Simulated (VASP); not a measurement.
## CaF2: single point with PBE+D3(BJ)

The system is CaF2.

```xyz
3
Lattice="3.5855 0.0000 0.0000 -1.7928 3.1052 0.0000 0.0000 0.0000 4.3061" Properties=species:S:1:pos:R:3 pbc="T T T"
Ca    0.0000    0.0000    0.0000
F     0.0000    2.0701    3.3441
F     1.7928    1.0351    0.9620
```

The cell was built by a generator and needn't be a form met in nature.

* Program: VASP 6.6.1
* Task: single point
* Functional: PBE
* Dispersion: D3(BJ)
* Potentials or basis: VASP PAW PBE potentials, release 64 (Ca_sv, F)
* Cutoff: 520 eV
* k mesh: 6 × 6 × 6
* Occupations: gaussian, width 0.02 eV
* Spin: no spin polarisation
* Dipole correction: no
* Further INCAR settings: ALGO = Fast; EDIFF = 1e-06; NBANDS = 19

```json
{
 "Pressure": "0.3 GPa",
 "Largest force": "0.040 eV/Å",
 "Band gap on the k mesh": "6.57 eV, direct",
 "Dispersion energy per atom": "-0.132 eV"
}
```

Forces on the atoms (eV/Å):
```
Ca   0.000  0.000  0.000
F    0.000  0.000 -0.040
F    0.000  0.000  0.040
```

Stress tensor (GPa, compression positive):
```
 0.46  0.00  0.00
 0.00  0.46  0.00
 0.00  0.00 -0.02
```

Levels at points of the mesh, in eV from the valence-band top:
| k point | band 8 | band 9 | band 10 | band 11 | band 12 | band 13 | band 14 | band 15 | band 16 | band 17 |
| --- | --- | --- | --- | --- | --- | --- | --- | --- | --- | --- |
| (0.00, 0.00, 0.00) | -1.61 | -1.61 | -0.36 | -0.36 | 0.00 | 6.57 | 9.29 | 9.29 | 9.53 | 11.21 |
| (0.50, 0.00, 0.00) | -0.95 | -0.89 | -0.88 | -0.65 | -0.58 | 8.00 | 8.52 | 10.14 | 10.38 | 11.15 |
| (0.00, 0.00, 0.50) | -1.51 | -1.17 | -0.87 | -0.48 | -0.48 | 9.08 | 9.08 | 9.09 | 9.81 | 10.02 |
| (0.50, 0.00, 0.50) | -1.37 | -1.12 | -0.74 | -0.36 | -0.15 | 8.52 | 9.62 | 10.01 | 10.25 | 11.31 |

Wall time 18 s on 1 thread of AMD EPYC 9R45 96-Core Processor (Zen 5) (shared host), peak memory 0.15 GiB.

A k mesh can miss the band edges. PBE gaps usually lie below the measured ones, often by a third to a half.
